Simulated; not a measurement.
## SnSe2: stable or not

The structure comes from a generated guess, relaxed at this level; another structure or a mixture of phases may lie lower.

Method: DFT PBE+D3(BJ), scalar-relativistic, plane waves, PAW. Settings of the last relaxation (3-atom cell): 420 eV, 12×12×6 k points, Gaussian smearing of 0.01 eV, no spin polarisation.

```xyz
3
Lattice="3.3193 -1.9159 0.0000 3.3193 1.9159 0.0000 -2.2335 0.0000 6.1995" Properties=species:S:1:pos:R:3 pbc="T T T"
Sn    2.2025    0.0000    3.0997
Se    4.4150    0.0000    1.5074
Se   -0.0099    0.0000    4.6921
```

Energies over the elements count from the elements' standard structures at the same level, with no fitted energy shifts. The references include grey tin.

Question: These tests were run: energy against the elements; random kick, then relaxation without symmetry; phonons on a 2×2×1 q mesh. What do they show?

Answer:

| test | result |
| --- | --- |
| energy against the elements | −0.357 eV/atom |
| random kick, then relaxation without symmetry | returns |
| phonons on a 2×2×1 q mesh | no imaginary mode on the mesh, but the interpolation dips to 39i cm⁻¹ between its points |

It fails none of these tests outright. Other phases of the system weren't compared here, so this isn't yet thermodynamic stability. Undecided within the accuracy: phonons on a 2×2×1 q mesh.

The kick test ran on a coarse mesh. The run for the phonons used a 12×12×6 k mesh.

Wall-clock times, where recorded: PBE+D3(BJ) single point (3 atoms), 9.7 s; PBE+D3(BJ) cell relaxation (2 runs, 3 atoms), 79 s to 1.8 min each; PBE+D3(BJ) phonon run, 31 min. They ran on one thread of Arm Neoverse V2. Launch command: `dft run input.yaml --threads 1 --pin off --max-ram 2560MiB --backend cpu --events-out ev --progress --plain --runs-dir out`. This isn't a like-for-like benchmark. The hosts were shared with other jobs. The program was a development build.
